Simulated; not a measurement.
# Fe, fcc: geometry optimisation

The calculation used DFT, revPBE, plane waves (420 eV) with PAW, scalar-relativistic. The PAW files were generated under PBE, with cores re-solved for the functional.

k-point mesh 15×15×15, Fermi-Dirac smearing 0.1 eV, no spin polarisation. Cell and atoms relax.

Starting structure:

```yaml
crystal:
  lattice:
    - [0.0, 1.8057818448, 1.8057818448]
    - [1.8057818448, 0.0, 1.8057818448]
    - [1.8057818448, 1.8057818448, 0.0]
  atoms:
    - { symbol: Fe, position: [0.0, 0.0, 0.0] }
hamiltonian:
  xc: revpbe
  pseudopotentials:
    kind: paw
    paw:
      Fe: "pseudopotentials/Fe.paw"
basis:
  ecutwfc: 420
  fft_grid_basis: typed
kpoints:
  mp_grid: { grid: [15, 15, 15], shift: [0, 0, 0] }
magnetization:
  spin_polarized: false
scf:
  occupations: { method: fermi_dirac, width: 0.1 }
relax:
  max_steps: 60
  f_tol: 0.01
  cell: {}
```

Q: What cell does the relaxation end in?

A: Fm-3m with a = 3.469 Å; 10.43 Å³ per atom against 11.78 at the start (-11.4 %).

Q: How much energy does the relaxation gain?

A: 115.7 meV per atom.

Path of the relaxation (the plane waves are chosen anew near the end, which can shift the energy a little):

| step | E − E(final) (meV/atom) | V (Å³/atom) | P (GPa) | max force (eV/Å) |
| --- | --- | --- | --- | --- |
| 0 | 115.66 | 11.777 | -24.60 | 0.000 |
| 1 | 10.72 | 10.821 | -9.08 | 0.000 |
| 2 | -0.19 | 10.331 | 2.63 | 0.000 |
| 3 | -0.94 | 10.434 | -0.09 | 0.000 |
| 4 | -0.94 | 10.430 | 0.00 | 0.000 |
| 5 | 0.00 | 10.430 | 0.10 | 0.000 |
| 6 | 0.00 | 10.434 | 0.00 | 0.000 |
| 7 | 0.00 | 10.434 | 0.00 | 0.000 |

Spin polarisation is off here; a magnetic state may lie lower.

Cost: the revPBE relaxation behind this took 4.5 s of wall time on 2 threads (processor not recorded). The program was a development build.
